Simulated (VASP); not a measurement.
# Zn2SnN2 (P-3m1) in VASP: single point with PBE

Aim: the single point of Zn2SnN2 with PBE.

All numbers are computed with VASP 6.6.1; they aren't measurements. Logs are shortened: lines on timing, memory, paths and dates and some standing lists are left out, and cuts for length are marked.

## 1. Starting point

It takes space group P-3m1 (No. 164, trigonal). The conventional cell has a = 3.512 Å, b = 3.512 Å, c = 6.492 Å, α = 90.00°, β = 90.00°, γ = 120.00°. Zn (site symmetry 3m) is surrounded by 4 N at 2.08 to 2.29 Å. Sn (site symmetry -3m) has 6 N at 2.76 Å and 6 Zn at 3.09 Å as nearest neighbours. N (site symmetry 3m) has 4 Zn at 2.08 to 2.29 Å as nearest neighbours.

The cell was built by a generator and needn't be a form met in nature.

## 2. Single point, PBE

Contents of INCAR:

```
SYSTEM = Zn2SnN2
ALGO = Fast
EDIFF = 1E-5
ENCUT = 520
GGA = PE
ISIF = 2
ISMEAR = 0
LASPH = .True.
LCHARG = .False.
LREAL = Auto
LWAVE = .False.
NELM = 80
PREC = Normal
SIGMA = 0.15
```

Contents of KPOINTS:

```
k-points
0
Gamma
  7 7 4
  0 0 0
```

Contents of POSCAR:

```
Zn2SnN2
1.0
    3.5121010000      0.0000000000      0.0000000000
   -3.5121000000      6.0831380000      0.0000000000
    0.0000000000      0.0000000000      6.4923400000
Zn Sn N
4 2 4
Direct
    0.3333330000      0.3333335000      0.6414990000
    0.3333330000      0.8333335000      0.6414990000
    0.6666670000      0.1666665000      0.3585010000
    0.6666670000      0.6666665000      0.3585010000
    0.0000000000      0.0000000000      0.0000000000
    0.0000000000      0.5000000000      0.0000000000
    0.6666670000      0.1666665000      0.7119410000
    0.6666670000      0.6666665000      0.7119410000
    0.3333330000      0.3333335000      0.2880590000
    0.3333330000      0.8333335000      0.2880590000
```

Potentials or basis: VASP PAW PBE potentials, release 64 (Zn, Sn_d, N).

Command:

```console
$ cat potpaw_PBE.64/Zn/POTCAR potpaw_PBE.64/Sn_d/POTCAR potpaw_PBE.64/N/POTCAR > POTCAR
$ mpirun -np 1 vasp_std > vasp.out
```

OUTCAR:

```text
SYSTEM = Zn2SnN2
   EDIFF = 1E-5
   ENCUT = 520
   GGA = PE
   ISIF = 2
   ISMEAR = 0
   LASPH = .True.
   LREAL = Auto
   NELM = 80
   PREC = Normal

 ion  position               nearest neighbor table
   1  0.333  0.333  0.641-   7 2.08   8 2.08   7 2.08   9 2.29   3 2.74   4 2.74   3 2.74   6 3.09
                             6 3.09   5 3.09
   2  0.333  0.833  0.641-   8 2.08   7 2.08   8 2.08  10 2.29   4 2.74   3 2.74   4 2.74   5 3.09
                             5 3.09   6 3.09
   3  0.667  0.167  0.359-   9 2.08  10 2.08   9 2.08   7 2.29   1 2.74   2 2.74   1 2.74   5 3.09
                             5 3.09   6 3.09
   4  0.667  0.667  0.359-  10 2.08   9 2.08  10 2.08   8 2.29   2 2.74   1 2.74   2 2.74   6 3.09
                             6 3.09   5 3.09
   5  0.000  0.000  0.000-   7 2.76  10 2.76   7 2.76  10 2.76   8 2.76   9 2.76   3 3.09   2 3.09
                             2 3.09   3 3.09   1 3.09   4 3.09   6 3.51   6 3.51   6 3.51   6 3.51
   6  0.000  0.500  0.000-   8 2.76   9 2.76   8 2.76   9 2.76  10 2.76   7 2.76   4 3.09   1 3.09
                             1 3.09   4 3.09   3 3.09   2 3.09   5 3.51   5 3.51   5 3.51   5 3.51
   7  0.667  0.167  0.712-   1 2.08   2 2.08   1 2.08   3 2.29   5 2.76   5 2.76   6 2.76
   8  0.667  0.667  0.712-   2 2.08   1 2.08   2 2.08   4 2.29   6 2.76   6 2.76   5 2.76
   9  0.333  0.333  0.288-   3 2.08   4 2.08   3 2.08   1 2.29   6 2.76   6 2.76   5 2.76
  10  0.333  0.833  0.288-   4 2.08   3 2.08   4 2.08   2 2.29   5 2.76   5 2.76   6 2.76

  LATTYP: Found a simple orthorhombic cell.
 ALAT       =     3.5121010000
 B/A-ratio  =     1.7320509860
 C/A-ratio  =     1.8485630111

  Lattice vectors:

 A1 = (   3.5121010000,   0.0000000000,   0.0000000000)
 A2 = (   0.0000010000,   6.0831380000,   0.0000000000)
 A3 = (   0.0000000000,   0.0000000000,   6.4923400000)

Analysis of symmetry for initial positions (statically):
=====================================================================
 Subroutine PRICEL returns following result:

  LATTYP: Found a hexagonal cell.
 ALAT       =     3.5121010000
 C/A-ratio  =     1.8485630111

  Lattice vectors:

 A1 = (   3.5121010000,   0.0000000000,   0.0000000000)
 A2 = (  -1.7560500000,   3.0415690000,   0.0000000000)
 A3 = (   0.0000000000,   0.0000000000,   6.4923400000)

   2 primitive cells build up your supercell.

 Routine SETGRP: Setting up the symmetry group for a
 simple orthorhombic supercell.

 Subroutine GETGRP returns: Found  4 space group operations
 (whereof  4 operations were pure point group operations)
 out of a pool of  8 trial point group operations.

The static configuration has the point symmetry C_2h.

Analysis of symmetry for dynamics (positions and initial velocities):
=====================================================================
 Subroutine PRICEL returns following result:

  LATTYP: Found a hexagonal cell.
 ALAT       =     3.5121010000
 C/A-ratio  =     1.8485630111

  Lattice vectors:

 A1 = (   3.5121010000,   0.0000000000,   0.0000000000)
 A2 = (  -1.7560500000,   3.0415690000,   0.0000000000)
 A3 = (   0.0000000000,   0.0000000000,   6.4923400000)

   2 primitive cells build up your supercell.

 Routine SETGRP: Setting up the symmetry group for a
 simple orthorhombic supercell.

 Subroutine GETGRP returns: Found  4 space group operations
 (whereof  4 operations were pure point group operations)
 out of a pool of  8 trial point group operations.

The dynamic configuration has the point symmetry C_2h.

 Subroutine INISYM returns: Found  4 space group operations
 (whereof  4 operations are pure point group operations),
 and found     2 'primitive' translations

----------------------------------------------------------------------------------------

                                     Primitive cell

  volume of cell :      69.3531

  direct lattice vectors                    reciprocal lattice vectors
     3.512101000  0.000000000  0.000000000     0.284729853  0.164388793  0.000000000
    -1.756050000  3.041569000  0.000000000     0.000000000  0.328777680  0.000000000
     0.000000000  0.000000000  6.492340000     0.000000000  0.000000000  0.154027670

  length of vectors
     3.512101000  3.512101021  6.492340000     0.328777682  0.328777680  0.154027670

  position of ions in fractional coordinates (direct lattice)
     0.333333000  0.666667000  0.641499000
     0.666667000  0.333333000  0.358501000
     1.000000000  0.000000000  0.000000000
     0.666667000  0.333333000  0.711941000
     0.333333000  0.666667000  0.288059000

  ion indices of the primitive-cell ions
   primitive index   ion index
                 1           1
                 2           3
                 3           6
                 4           7
                 5           9

----------------------------------------------------------------------------------------

 KPOINTS: k-points

Automatic generation of k-mesh.
 Grid dimensions read from file:
 generate k-points for:    7    7    4

 Generating k-lattice:

  Cartesian coordinates                     Fractional coordinates (reciprocal lattice)
     0.040675693  0.023484113  0.000000000     0.142857143 -0.000000000  0.000000000
     0.000000000  0.023484120  0.000000000     0.000000000  0.142857143  0.000000000
     0.000000000  0.000000000  0.038506917     0.000000000  0.000000000  0.250000000

  Length of vectors
     0.046968240  0.023484120  0.038506917

  Shift w.r.t. Gamma in fractional coordinates (k-lattice)
     0.000000000  0.000000000  0.000000000

 Subroutine IBZKPT returns following result:
 ===========================================

 Found     60 irreducible k-points:

 Following reciprocal coordinates:
            Coordinates               Weight
  0.000000  0.000000  0.000000      1.000000
  0.142857  0.000000  0.000000      4.000000
  0.285714  0.000000  0.000000      4.000000
  0.428571  0.000000  0.000000      4.000000
  0.000000  0.142857  0.000000      2.000000
  0.142857  0.142857  0.000000      4.000000
[... 16 lines left out ...]
 -0.428571 -0.142857 -0.250000      4.000000
  0.000000  0.142857  0.250000      2.000000
 [... further k-points ...]
   k-points           NKPTS =     60   k-points in BZ     NKDIM =     60   number of bands    NBANDS=     57
   number of dos      NEDOS =    301   number of ions     NIONS =     10
   total plane-waves  NPLWV =  28800
   dimension x,y,z NGX =    20 NGY =   40 NGZ =   36
   dimension x,y,z NGXF=    40 NGYF=   80 NGZF=   72
   ions per type =               4   2   4
   NGX,Y,Z   is equivalent  to a cutoff of   9.47,  9.47,  9.22 a.u.
   NGXF,Y,Z  is equivalent  to a cutoff of  18.93, 18.93, 18.44 a.u.
 SYSTEM =  Zn2SnN2
   PREC   = normal    normal or accurate (medium, high low for compatibility)
   ISTART =      0    job   : 0-new  1-cont  2-samecut
   ICHARG =      2    charge: 1-file 2-atom 10-const
   ISPIN  =      1    spin polarized calculation?
   LNONCOLLINEAR =      F non collinear calculations
   LSORBIT =      F    spin-orbit coupling
   LASPH  =      T    aspherical Exc in radial PAW
   ENCUT  =  520.0 eV  38.22 Ry    6.18 a.u.   6.53 13.06 12.07*2*pi/ulx,y,z
   NELM   =     80;   NELMIN=  2; NELMDL= -5     # of ELM steps
   EDIFF  = 0.1E-04   stopping-criterion for ELM
   LREAL  =      T    real-space projection
   EDIFFG = 0.1E-03   stopping-criterion for IOM
   NSW    =      0    number of steps for IOM
   IBRION =     -1    ionic relax: 0-MD 1-quasi-New 2-CG
   NFREE  =      0    steps in history (QN), initial steepest desc. (CG)
   ISIF   =      2    stress and relaxation
   ISYM   =      2    0-nonsym 1-usesym 2-fastsym
   POTIM  = 0.5000    time-step for ionic-motion
   TEBEG  =    0.0;   TEEND  =   0.0 temperature during run
   PSTRESS=    0.0 pullay stress
   NELECT =      96.0000    total number of electrons
   NUPDOWN=      -1.0000    fix difference up-down
   EMIN   =  10.00;   EMAX   =-10.00  energy-range for DOS
   EFERMI =   0.00;   METHOD = LEGACY
   ISMEAR =     0;   SIGMA  =   0.15  broadening in eV -4-tet -1-fermi 0-gaus
   EFERMI_NEDOS =   21; number of points for ismear=-14 and -15
   IALGO  =     68    algorithm
   IMIX   =      4    mixing-type and parameters
     AMIX     =   0.40;   BMIX     =  1.00
     AMIX_MAG =   1.60;   BMIX_MAG =  1.00
  volume/ion in A,a.u.               =      13.87        93.60
  Fermi-wavevector in a.u.,A,eV,Ry     =   1.448105  2.736521 28.531512  2.097007
  Thomas-Fermi vector in A             =   2.565984
   LORBIT       =      0    0 simple, 1 ext, 2 COOP (PROOUT), +10 PAW based schemes
   GGA     = PE    functional components
   LHFCALC =     F    Hartree Fock is set to
   AEXX    =    0.0000 exact exchange contribution
   IVDW    =     0    specifies the selected vdW correction
   LEPSILON=     F    determine dielectric tensor
   LRPA    =     F    only Hartree local field effects (RPA)
 non-spin polarized calculation
 RMM-DIIS sequential band-by-band and
 Gauss-broadening in eV      SIGMA  =   0.15
  energy-cutoff  :      520.00
  volume of cell :      138.71
 maximum number of plane-waves:      3763
   NGX = 13   NGY = 27   NGZ = 25

 number of electron      95.9999978 magnetization

 Free energy of the ion-electron system (eV)
  ---------------------------------------------------
  ext. energy  EPLUGINS =         0.00000000
  ---------------------------------------------------
  free energy    TOTEN  =       -41.47923897 eV

  energy without entropy =      -41.46381398  energy(sigma->0) =      -41.47152648

 E-fermi :   5.5830     XC(G=0): -11.3096

 val. band max:        5.5752341903   @ k =  -0.4286   0.1429   0.5000
 cond. band min:       5.6172761926   @ k =   0.0000   0.2857   0.5000
 fundamental gap:      0.0420420023
 Fermi energy:         5.5829698074

 k-point     1 :       0.0000    0.0000    0.0000
  band No.  band energies     occupation
      1     -16.3348      2.00000
      2     -16.3036      2.00000
      3     -16.3036      2.00000
      4     -16.2877      2.00000
      5     -16.2790      2.00000
      6     -16.2366      2.00000
[... 1429 lines left out ...]
     56      10.8437      0.00000
     57      11.2294      0.00000

 [... further k-points ...]
[... 5 lines left out ...]
  --------------------------------------------------------------------------------------
  -------------------------------------------------------------------------------------
  Total       -0.1101045     -0.1173215     -0.1001788     -0.0000000     -0.0234676     -0.0000000
  in kB       -1.2718031     -1.3551650     -1.1571520     -0.0000002     -0.2710713     -0.0000000
  external PRESSURE =      -1.2613734 kB  Pullay stress =       0.0000000 kB

 VOLUME and BASIS-vectors are now :
 -----------------------------------------------------------------------------
  energy-cutoff  :      520.00
  volume of cell :      138.71
      direct lattice vectors                 reciprocal lattice vectors
     3.512101000  0.000000000  0.000000000     0.284729853  0.164388793  0.000000000
    -3.512100000  6.083138000  0.000000000     0.000000000  0.164388840  0.000000000
     0.000000000  0.000000000  6.492340000     0.000000000  0.000000000  0.154027670

 POSITION                                       TOTAL-FORCE (eV/Angst)
 -----------------------------------------------------------------------------------
     -0.00000      2.02771      4.16483        -0.000000     -0.002100     -0.001056
     -1.75605      5.06928      4.16483        -0.000000     -0.002100     -0.001056
      1.75605      1.01386      2.32751         0.000000      0.002100      0.001056
      0.00000      4.05542      2.32751         0.000000      0.002100      0.001056
      0.00000      0.00000      0.00000        -0.000000      0.000000      0.000000
     -1.75605      3.04157      0.00000        -0.000000      0.000000      0.000000
      1.75605      1.01386      4.62216         0.000000      0.004413     -0.014827
      0.00000      4.05542      4.62216         0.000000      0.004413     -0.014827
     -0.00000      2.02771      1.87018        -0.000000     -0.004413      0.014827
     -1.75605      5.06928      1.87018        -0.000000     -0.004413      0.014827
 -----------------------------------------------------------------------------------
    total drift:                                0.000000      0.000000      0.000000

  FREE ENERGIE OF THE ION-ELECTRON SYSTEM (eV)
  ---------------------------------------------------
  free  energy   TOTEN  =       -41.4792389682 eV

  energy  without entropy=      -41.4638139832  energy(sigma->0) =      -41.47152648
```

It took 2.7 min on 1 thread of AMD EPYC 9R45 (Zen 5), shared host; peak memory 0.34 GiB.

What came out:

* Free energy: -41.4792 eV
* Pressure: -0.1 GPa
* Largest force: 0.015 eV/Å
* Band gap on the k mesh: none (metal or under the smearing width)

Forces on the atoms (eV/Å):
```
Zn   0.000 -0.002 -0.001
Zn   0.000 -0.002 -0.001
Zn   0.000  0.002  0.001
Zn   0.000  0.002  0.001
Sn   0.000  0.000  0.000
Sn   0.000  0.000  0.000
N    0.000  0.004 -0.015
N    0.000  0.004 -0.015
N    0.000 -0.004  0.015
N    0.000 -0.004  0.015
```
